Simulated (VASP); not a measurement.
Here is a VASP 6.6.1 calculation.

Contents of INCAR:

```
SYSTEM = Ag
ALGO = Normal ; EDIFF = 1E-7
EDIFFG = -0.01 ; ENCUT = 520
GGA = PE ; IBRION = 2
ISIF = 3 ; ISMEAR = 1
KPAR = 2 ; LASPH = .TRUE.
LATTICE_CONSTRAINTS = .FALSE. .FALSE. .TRUE. ; LCHARG = .FALSE.
LREAL = .FALSE. ; LWAVE = .FALSE.
NELM = 120 ; NSW = 90
PREC = Accurate ; SIGMA = 0.1
```

The input KPOINTS:

```
k-points
0
G
  18 18 6
  0 0 0
```

The input POSCAR:

```
Ag
1.0
    2.9307737300      0.0000000000      0.0000000000
   -1.4653869200      2.5381245400      0.0000000000
    0.0000000000      0.0000000000     14.3577979200
Ag
6
Direct
    0.0000000000      0.0000000000      0.0000000000
    0.3333330000      0.6666670000      0.1666666900
    0.6666670000      0.3333330000      0.3333333800
    0.0000000000      0.0000000000      0.5000000700
    0.6666670000      0.3333330000      0.6666667600
    0.3333330000      0.6666670000      0.8333334500
```

Potentials or basis: VASP PAW PBE potentials, release 64 (Ag).

Run with:

```console
$ cat potpaw_PBE.64/Ag/POTCAR > POTCAR
$ mpirun -np 2 vasp_std > vasp.out
```

Question: Estimate the band gap on the k mesh.

Answer: None (metal or under the smearing width).

Question: Predict the relaxed cell.

Answer: a = 2.931 Å, b = 2.931 Å, c = 14.371 Å, α = 90.00°, β = 90.00°, γ = 120.00°.

Question: Estimate the relaxed volume.

Answer: 17.82 Å³/atom.

Final structure:
```
CELL_PARAMETERS angstrom
2.93077 0.00000 0.00000
-1.46539 2.53812 0.00000
0.00000 0.00000 14.37139
ATOMIC_POSITIONS crystal
Ag 0.00000 0.00000 0.00000
Ag 0.33333 0.66667 0.16671
Ag 0.66667 0.33333 0.33329
Ag 0.00000 0.00000 0.50000
Ag 0.66667 0.33333 0.66671
Ag 0.33333 0.66667 0.83329
```

The PBE cell relaxation behind this (6 atoms in its input) took 3.3 min of wall time on 2 MPI ranks of Intel Xeon 6975P-C (Granite Rapids). The host was shared, so the time is rough.
